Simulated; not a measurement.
# Calculated with an electronic-structure code: BAs, molecular dynamics

Launch command:

```bash
dft run input.yaml --threads 2 --pin off --max-ram 2560MiB --backend cpu --events-out ev --progress --plain --runs-dir out
```

Input:

```yaml
crystal:
  lattice:
    - [3.395721, 0.0, 0.0]
    - [1.713663, -2.937908, 0.0]
    - [0.0, 0.0, 30.50459684]
  atoms:
    - { symbol: B, position: [0.08797, 0.128114, 0.30331325] }
    - { symbol: B, position: [0.424477, 0.482093, 0.39954595] }
    - { symbol: B, position: [0.740429, 0.782432, 0.48135619] }
    - { symbol: B, position: [0.096077, 0.119686, 0.57245612] }
    - { symbol: B, position: [0.394033, 0.476158, 0.66688071] }
    - { symbol: As, position: [0.432069, 0.44329, 0.33325252] }
    - { symbol: As, position: [0.827004, 0.755813, 0.42009951] }
    - { symbol: As, position: [0.095539, 0.163975, 0.50831512] }
    - { symbol: As, position: [0.395704, 0.437479, 0.60469315] }
    - { symbol: As, position: [0.799462, 0.746255, 0.69668675] }
kpoints:
  mp_grid: { grid: [5, 5, 1] }
magnetization:
  spin_polarized: true
  spin_orbit: true
scf:
  occupations: { method: fermi_dirac, width: 0.05 }
  max_iter: 100
hamiltonian:
  pseudopotentials: { kind: nc }
  xc: pbe
basis:
  ecutwfc: 420
md:
  timestep: 1.0
  n_steps: 8
  ensemble: nvt_langevin
  temperature: 300.0
  initial_velocities: maxwell_boltzmann
  seed: 256628
```

Origin of the cell: a slab in vacuum, so it need not be a known compound.

Output (shortened):

```
Error: 2 input errors — fix all and re-run
  1. inconsistent input (magnetization.spin_orbit, magnetization.noncollinear): true requires noncollinear: true — spin–orbit coupling acts on 2-spinor wavefunctions; set both flags
  2. inconsistent input (magnetization.spin_orbit, hamiltonian.pseudopotentials.kind): true requires a fully-relativistic hamiltonian.pseudopotentials.kind (nc_fr or paw_fr), or kind: all_electron without datasets and paw, which then solves Dirac's equation on LAPW. paw_fr resolves this project's PAW files (source: dft) by j as it reads them
```

The input was rejected before any iteration.

The input was spoiled on purpose: spin-orbit coupling on scalar files.

Cost: the run behind this (10 atoms in its input) lasted 0.03 s of wall time on 2 threads (processor not recorded). The program was a development build.
